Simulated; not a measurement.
S started on an O site in monoclinic HfO2, 96 atoms, charge 0

Method: DFT, PBEsol, PAW, plane waves.

Command:

```sh
dft run in.yaml --threads 8 --pin off --max-ram 118750MiB --runs-dir r --events-out ev --progress --plain --backend cuda --devices 0, --max-vram 170GiB
```

The input less its lattice and atoms:

```yaml
crystal:
  symmetry: { detect: false }
kpoints:
  mp_grid: { grid: [1, 1, 1], shift: [0.25, 0.25, 0.25] }
hamiltonian:
  xc: pbesol
scf:
  occupations: { method: fermi_dirac, width: 0.01 }
relax:
  f_tol: 0.03
  max_steps: 80
  escape_saddle: false
  adjacent_minimum: "off"
output:
  forces: true
  eigenvalues: true
  populations: true
```

Start:

```xyz
96
Lattice="10.1920 0.0000 -0.0281 0.0000 10.3531 0.0000 -1.7307 0.0000 10.3983" Properties=species:S:1:pos:R:3 pbc="T T T"
Hf    1.2588    0.2425    1.0538
Hf    0.3728    0.2169    6.2542
Hf    1.2208    5.4066    1.1057
Hf    0.3970    5.4034    6.2697
Hf    6.3338    0.2282    1.0509
Hf    5.4864    0.2466    6.2880
Hf    6.3022    5.3974    1.0532
Hf    5.4376    5.3843    6.2805
Hf    3.4393    2.7976    1.5115
Hf    2.5815    2.7724    6.6895
Hf    3.4387    8.0079    1.5192
Hf    2.5282    7.9676    6.7160
Hf    8.5485    2.8245    1.4703
Hf    7.6737    2.7991    6.7131
Hf    8.5474    8.0333    1.4808
Hf    7.7021    7.9680    6.6956
Hf    3.0165    4.9562    4.0852
Hf    2.1214    4.9220    9.3020
Hf    2.9427   10.1862    4.1206
Hf    2.1057   10.1053    9.3208
Hf    8.0855    4.9636    4.1024
Hf    7.2135    4.9386    9.3163
Hf    8.1230   10.1250    4.0642
Hf    7.2246   10.1596    9.3175
Hf    0.7526    2.3915    3.6777
Hf   -0.0758    2.3558    8.8889
Hf    0.8161    7.5661    3.6735
Hf   -0.0551    7.5433    8.8928
Hf    5.8814    2.3609    3.7146
Hf    5.0163    2.3573    8.8703
Hf    5.9216    7.5517    3.6341
Hf    5.0422    7.5756    8.8349
O     0.0659    1.7503    1.7936
O    -0.7875    1.7625    6.9709
O     0.0379    6.9843    1.7707
O    -0.8183    6.9300    7.0319
O     5.1778    1.7331    1.7372
O     4.3321    1.7306    6.9587
O     5.1705    6.9439    1.7730
O     4.3279    6.8895    6.9224
O     4.6150    4.3126    0.8198
O     4.5814    9.5132    0.8310
O     3.7359    9.4974    6.0251
O     9.6764    4.3645    0.7725
O     8.8266    4.3459    6.0373
O     9.7012    9.5031    0.7802
O     8.8237    9.4738    5.9972
O     4.1661    3.4748    3.4022
O     3.3037    3.4186    8.6415
O     4.1481    8.5714    3.3858
O     3.2939    8.5851    8.6074
O     9.2739    3.4426    3.4070
O     8.3956    3.4254    8.5959
O     9.2841    8.5868    3.3950
O     8.3775    8.6022    8.6259
O    -0.3508    0.8142    4.3770
O    -1.2124    0.8172    9.6007
O    -0.3604    6.0072    4.3840
O    -1.1899    5.9808    9.5387
O     4.7401    0.8634    4.3449
O     3.9090    0.8399    9.5237
O     4.7355    6.0330    4.3722
O     3.8352    6.0201    9.5571
O     1.8458    3.9346    2.5058
O     1.0135    3.9341    7.6844
O     1.8532    9.1021    2.4888
O     0.9901    9.0765    7.6685
O     6.9613    3.9038    2.5042
O     6.0924    3.9177    7.6759
O     6.9811    9.0659    2.4737
O     6.0819    9.1091    7.7011
O     2.7913    1.3337    0.1207
O     1.9478    1.3402    5.3039
O     2.7939    6.5291    0.0684
O     1.9596    6.4959    5.3321
O     7.9112    1.3355    0.0576
O     7.0156    1.3312    5.2849
O     7.8962    6.5182    0.0484
O     7.0344    6.4988    5.2373
O     2.3544    1.2776    2.6893
O     1.4515    1.2453    7.8874
O     2.3350    6.4319    2.6832
O     1.5352    6.4514    7.8982
O     7.4981    1.2331    2.7157
O     6.5982    1.2718    7.8809
O     7.4170    6.3990    2.6949
O     6.6492    6.4519    7.8951
O     1.4375    3.8194    5.0933
O     0.5216    3.8734   10.3037
O     1.4442    9.0145    5.0665
O     0.5763    9.0393   10.2946
O     6.5367    3.8715    5.0892
O     5.6569    3.8552   10.2888
O     6.5094    9.0270    5.0658
O     5.6716    9.0228   10.2949
S     3.7278    4.3373    5.9907
```

Steps:

| step | energy less the first (eV) | largest force component (eV/Å) |
| --- | --- | --- |
| start | 0.000 | 10.556 |
| 1 | -3.508 | 2.052 |
| 2 | -4.635 | 0.684 |
| 3 | -4.911 | 0.479 |
| 4 | -5.061 | 0.324 |
| 5 | -5.120 | 0.291 |
| 6 | -5.127 | 0.212 |
| 7 | -5.133 | 0.033 |
| 8 | -5.133 | 0.006 |

End:

```
Hf O S
1.0
    10.19203    0.00000   -0.02812
     0.00000   10.35305    0.00000
    -1.73065    0.00000   10.39827
Hf O S
32 63 1
Cartesian
  1.2326 0.2154 1.0758
  0.3423 0.1679 6.2639
  1.2469 5.3937 1.0599
  0.4128 5.3789 6.2665
  6.3234 0.2185 1.0621
  5.4649 0.2367 6.2629
  6.3269 5.3964 1.0512
  5.6917 5.4857 6.2790
  3.4340 2.8218 1.4972
  2.4227 2.6034 6.7782
  3.4292 7.9695 1.4947
  2.6110 7.9827 6.6842
  8.5228 2.8048 1.4839
  7.6864 2.8061 6.7006
  8.5276 7.9770 1.4816
  7.6938 8.0206 6.7000
  2.9924 4.9989 4.0741
  2.1685 4.9179 9.2538
  3.0059 10.1291 4.0930
  2.1401 10.0895 9.3242
  8.1316 4.9565 4.0665
  7.2389 4.9461 9.3070
  8.0721 10.1419 4.0717
  7.2244 10.1406 9.2932
  0.7957 2.3539 3.6647
  -0.0818 2.3655 8.9128
  0.7861 7.5630 3.6586
  -0.0520 7.5243 8.8603
  5.8917 2.3891 3.6645
  4.9966 2.3649 8.8740
  5.8990 7.5495 3.6529
  5.0455 7.5596 8.8480
  0.0710 1.7495 1.7493
  -0.7825 1.7419 6.9634
  0.0792 6.9323 1.7472
  -0.7776 6.9251 6.9424
  5.1748 1.7754 1.7419
  4.2755 1.7821 6.9437
  5.1843 6.9496 1.7310
  4.4966 7.1454 6.8671
  4.5704 4.3882 0.8437
  4.5799 9.5254 0.8434
  3.6931 9.5843 6.0367
  9.6868 4.3405 0.8102
  8.8269 4.3577 6.0060
  9.6839 9.5153 0.8071
  8.8056 9.5315 5.9831
  4.1455 3.4337 3.4635
  3.1428 3.1786 8.8297
  4.1489 8.5782 3.4302
  3.2765 8.5401 8.6413
  9.2505 3.4066 3.3936
  8.3803 3.3955 8.6304
  9.2338 8.5958 3.4062
  8.4198 8.6230 8.5945
  -0.3777 0.8281 4.3502
  -1.2308 0.8222 9.5714
  -0.3253 5.9802 4.3352
  -1.2160 5.9998 9.5552
  4.7406 0.8405 4.3399
  3.9144 0.7384 9.5224
  4.7864 5.9811 4.3542
  3.9114 5.9676 9.4912
  1.8621 3.9297 2.4825
  0.9146 3.8705 7.7097
  1.8668 9.0987 2.4808
  1.0201 9.0699 7.6725
  6.9588 3.9267 2.4696
  6.1329 3.9498 7.6852
  6.9526 9.1024 2.4690
  6.1261 9.1408 7.6912
  2.8040 1.3289 0.1062
  1.9003 1.2861 5.2815
  2.8212 6.5001 0.0722
  1.9039 6.5905 5.2300
  7.8874 1.3396 0.0744
  7.0267 1.3615 5.2729
  7.9063 6.5089 0.0651
  7.1323 6.5816 5.2308
  2.3709 1.2535 2.6949
  1.4450 1.1699 7.9240
  2.3795 6.4310 2.6725
  1.4930 6.4283 7.8791
  7.4560 1.2562 2.6728
  6.5839 1.2688 7.8705
  7.4682 6.4217 2.6588
  6.6817 6.4509 7.8845
  1.4302 3.7926 5.0684
  0.5626 3.8381 10.2989
  1.4287 9.0310 5.0750
  0.5677 8.9992 10.2872
  6.5388 3.8743 5.0832
  5.6518 3.8320 10.2741
  6.5057 9.0418 5.0760
  5.6664 9.0075 10.2787
  3.4673 4.7152 6.5576
```

The run converged.

Time: 10 s of wall time on one NVIDIA GB200 with 8 processor threads, on a host shared with other runs; peak host memory 2 GiB.

(1) How much energy did the relaxation gain, and which atom moved most?

The one k point has no symmetry partners, which can distort the end along one axis.

## Answers

(1) 5.13 eV in 8 steps, from a start with small random displacements; atom 96 (S) moved 0.73 Å, the median atom 0.04 Å (drift of the whole cell removed).
